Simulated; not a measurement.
# ZrS2: a single-point run

The task is a single-point run on ZrS2. The structure is shown as the input types it. The cell is built on a prototype (CdCl2 type) and needn't be the phase found in nature.

Computed with an electronic-structure code (density functional or hybrid calculation with the settings of its input, plane waves (as first typed), unless a step's input says otherwise).

3 further runs of the same task are left out: 1 for a known fault of the program, 2 that didn't finish.

**1. The starting structure**

It takes space group R-3m (No. 166, trigonal). The conventional cell has a = 3.679 Å, b = 3.679 Å, c = 17.968 Å, α = 90.00°, β = 90.00°, γ = 120.00°. Zr (site symmetry -3m) is surrounded by 6 S at 2.57 Å. S (site symmetry 3m) has 3 Zr at 2.57 Å as nearest neighbours.

Coordinates:

```
Zr S
1.0
     1.83946    1.06201    5.98935
    -1.83946    1.06201    5.98935
     0.00000   -2.12402    5.98935
Zr S
1 2
Direct
  0.00000 0.00000 0.00000
  0.25323 0.25323 0.25323
  0.74677 0.74677 0.74677
```

**2. The calculation**

input.yaml

```yaml
crystal:
  lattice:
    - [1.8394582235, 1.0620117005, 5.9893517699]
    - [-1.8394582235, 1.0620117005, 5.9893517699]
    - [0.0, -2.124023401, 5.9893517699]
  atoms:
    - { symbol: Zr, position: [0.0, 0.0, 0.0] }
    - { symbol: S, position: [0.2532313292, 0.2532313292, 0.2532313292] }
    - { symbol: S, position: [0.7467686708, 0.7467686708, 0.7467686708] }
kpoints:
  mp_grid: { grid: [6, 6, 6] }
hamiltonian:
  xc: pbe
scf:
  occupations: { method: cold, width: 1.5 }
  n_extra_bands: 4
output:
  forces: true
  stress: true
  eigenvalues: true
```

Command:

```console
$ dft run input.yaml --threads 4 --pin off --max-ram 3686MiB --backend cpu --events-out ev --progress --plain --runs-dir out
```

Q: Will this input give a usable result? If not, why, and what should change?

The program finished normally. That alone doesn't make the input a sound one.

In the input, scf.occupations.method is cold; scf.occupations.width is 1.5. The width is far wider than usual, so occupations near the Fermi level are blurred and the entropy term grows.

To check: delete scf.occupations.width (the default then holds) and set scf.occupations.method to fixed.

Cost: two timed runs behind this (inputs of 3 atoms) needed 1.1 s of wall time each, on 4 threads (processor not recorded). For example: PBE single point, 1.1 s. The program was a development build.
